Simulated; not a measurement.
Method: DFT PBE, scalar-relativistic, plane waves, PAW. All cells share a 420 eV cutoff and Γ-centred k meshes spaced at most about 0.3 Å⁻¹ (about 0.25 or finer for metals, 2π included). No spin polarisation.

Temperature and zero-point effects are left out.

Task: Order these relaxed structures of Si2IrPd2 by energy, lowest first, with the energy over the lowest of them.
A.

```
Si Pd Ir
1.0
     3.70120    0.00000    0.00000
     0.00000    3.70120    0.00000
     0.00000    0.00000    5.49844
Si Pd Ir
2 2 1
Cartesian
  1.8506 1.8506 4.3836
  1.8506 1.8506 1.1148
  1.8506 0.0000 2.7492
  0.0000 1.8506 2.7492
  0.0000 0.0000 0.0000
```

B.

```
Si Pd Ir
1.0
     3.80453    0.00000    0.00000
     0.00000    3.80453    0.00000
     0.00000    0.00000    5.34669
Si Pd Ir
2 2 1
Direct
  0.00000 0.50000 0.50000
  0.50000 0.00000 0.50000
  0.50000 0.50000 0.23491
  0.50000 0.50000 0.76509
  0.00000 0.00000 0.00000
```

C.

```
Si Pd Ir
1.0
     4.02836    0.00000    0.00000
    -2.01418    3.48866    0.00000
     0.00000    0.00000    5.33065
Si Pd Ir
2 2 1
Direct
  0.33333 0.66667 0.18783
  0.66667 0.33333 0.81217
  0.33333 0.66667 0.66182
  0.66667 0.33333 0.33818
  0.00000 0.00000 0.00000
```

Result: C (0 meV/atom), A (515 meV/atom), B (749 meV/atom). Forms: C P-3m1; A P4/mmm; B P4/mmm. Counting Si atoms around Ir and Pd (those within 1.25 times the shortest such distance or 1.15 times the sum of covalent radii, 1.27 where that leaves under three; a plus sign parts nearer from farther groups; the shortest distance is added where it exceeds 1.18 times the sum of covalent radii): C has Pd 4+1, Ir 6; A has Pd 4, Ir 8; B has Pd 4, Ir 8 from 3.3 Å. A holds Si–Si pairs (shortest 2.23 Å) (bonds between like non-metal atoms; other contacts aren't counted). All come from invented guesses.

These runs have no spin–orbit coupling, which can matter for Ir. Cells relaxed within their symmetry can be saddle points. Some types were kept out of the candidates beforehand, so the set may lack a known form.
